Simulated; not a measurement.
Theory: DFT PBE, scalar-relativistic, plane waves, PAW. All cells share a 420 eV cutoff and Γ-centred k meshes spaced at most about 0.3 Å⁻¹ (about 0.25 or finer for metals, 2π included). No spin polarisation.

Temperature and zero-point effects are left out.

Question: Order these relaxed structures of Zr5Cl by energy, lowest first, with the energy over the lowest of them.
A.

```
CELL_PARAMETERS angstrom
3.25240 0.00000 0.00000
-1.62620 2.81666 0.00000
0.00000 0.00000 14.34849
ATOMIC_POSITIONS crystal
Zr 0.33333 0.66667 0.14242
Zr 0.00000 0.00000 0.32056
Zr 0.33333 0.66667 0.85758
Zr 0.00000 0.00000 0.67944
Zr 0.33333 0.66667 0.50000
Cl 0.00000 0.00000 0.00000
```

B.

```
CELL_PARAMETERS angstrom
3.17300 0.00000 0.00000
0.00000 3.17300 0.00000
0.00000 0.00000 13.34591
ATOMIC_POSITIONS crystal
Zr 0.50000 0.50000 0.16258
Zr 0.00000 0.00000 0.32934
Zr 0.50000 0.50000 0.50000
Zr 0.50000 0.50000 0.83742
Zr 0.00000 0.00000 0.67066
Cl 0.00000 0.00000 0.00000
```

C.

```
CELL_PARAMETERS angstrom
3.24389 0.00000 0.00000
-1.62195 2.80930 0.00000
0.00000 0.00000 14.61563
ATOMIC_POSITIONS crystal
Zr 0.33333 0.66667 0.14957
Zr 0.66667 0.33333 0.32295
Zr 0.66667 0.33333 0.85043
Zr 0.33333 0.66667 0.67705
Zr 0.00000 0.00000 0.50000
Cl 0.00000 0.00000 0.00000
```

Answer: A (0 meV/atom), C (62 meV/atom), B (118 meV/atom). Forms: A P-6m2; C P-3m1; B P4/mmm. Counting Zr atoms around Cl (those within 1.25 times the shortest such distance or 1.15 times the sum of covalent radii): A has Cl 6; C has Cl 6; B has Cl 8. All come from invented guesses.

A magnetic state wasn't ruled out in cells without spin, among them P-6m2, P-3m1, P4/mmm. Cells relaxed within their symmetry can be saddle points. Some types were kept out of the candidates beforehand, so the set may lack a known form.
